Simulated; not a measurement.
Trial structure of Ta2C, not yet relaxed:

```cif
data_structure
_symmetry_space_group_name_H-M 'Fm-3m'
_symmetry_Int_Tables_number 225
_cell_length_a 5.9133
_cell_length_b 5.9133
_cell_length_c 5.9133
_cell_angle_alpha 90.000
_cell_angle_beta 90.000
_cell_angle_gamma 90.000
_cell_volume 206.77
loop_
_atom_site_label
_atom_site_type_symbol
_atom_site_symmetry_multiplicity
_atom_site_Wyckoff_symbol
_atom_site_fract_x
_atom_site_fract_y
_atom_site_fract_z
_atom_site_occupancy
Ta1 Ta 8 c 0.25000 0.75000 0.75000 1
C1 C 4 a 0.00000 0.00000 0.00000 1
```

These are results of an electronic-structure code, DFT PBE, scalar-relativistic, plane waves, PAW, not measurements. Plane waves to 420 eV, a k mesh through Γ of 6×6×6 on the computed 3-atom cell and Gaussian smearing (0.10 eV); no spin polarisation.

Energies over the elements count from the elements' standard structures at the same level, with no fitted energy shifts.

Q: How far from equilibrium is it?

A: The pressure is -30.7 GPa (it wants to contract), the largest force is 0.00 eV/Å (symmetry fixes the atoms), and the energy is +0.77 eV/atom against the elements. The shortest distance is 2.56 Å.

Q: Is it a good guess?

A: A rough one: relaxing gains about 0.35 eV/atom (the start's value is from the coarse mesh, so the gain is rough) in 11 ionic steps and ends at +0.41 eV/atom on the finer mesh. The symmetry stays Fm-3m (No. 225). The end has the anti-fluorite type. The volume per atom shrinks by 18.2 %, from 17.2 to 14.1 Å³. The shortest distance goes from 2.56 Å (Ta–C) to 2.39 Å (Ta–C). Conventional cell: a = 5.530 Å. Ta has 4 C at 2.39 Å and 6 Ta at 2.76 Å; C is surrounded by 8 Ta at 2.39 Å.

The last run used a 14×14×14 mesh for its 3-atom cell and Gaussian smearing of 0.10 eV. These runs have no spin–orbit coupling, which can matter for Ta. The reference form of C is held partly by dispersion forces, which this level lacks. The relaxation can't lower the symmetry of the start, and the grade says only how near the guess is to its own end. Symmetry constrained the relaxation, so the result can be a saddle point. Another cell of Ta2C relaxed alike, in P-3m1, lies 1.03 eV/atom lower, so this cell isn't the stable form at this level.

Wall time of the runs with 3 atoms in the input, where recorded: PBE single point, 1.5 s; PBE cell relaxation (3 runs), 9.8 to 86 s each. They ran on one thread of Intel Xeon at 2.7 GHz. Launch command: `dft run input.yaml --threads 1 --pin off --max-ram 2560MiB --backend cpu --events-out ev --progress --plain --runs-dir out`. Each time covers all that its run computed. The hosts were shared with other jobs. The program was a development build.
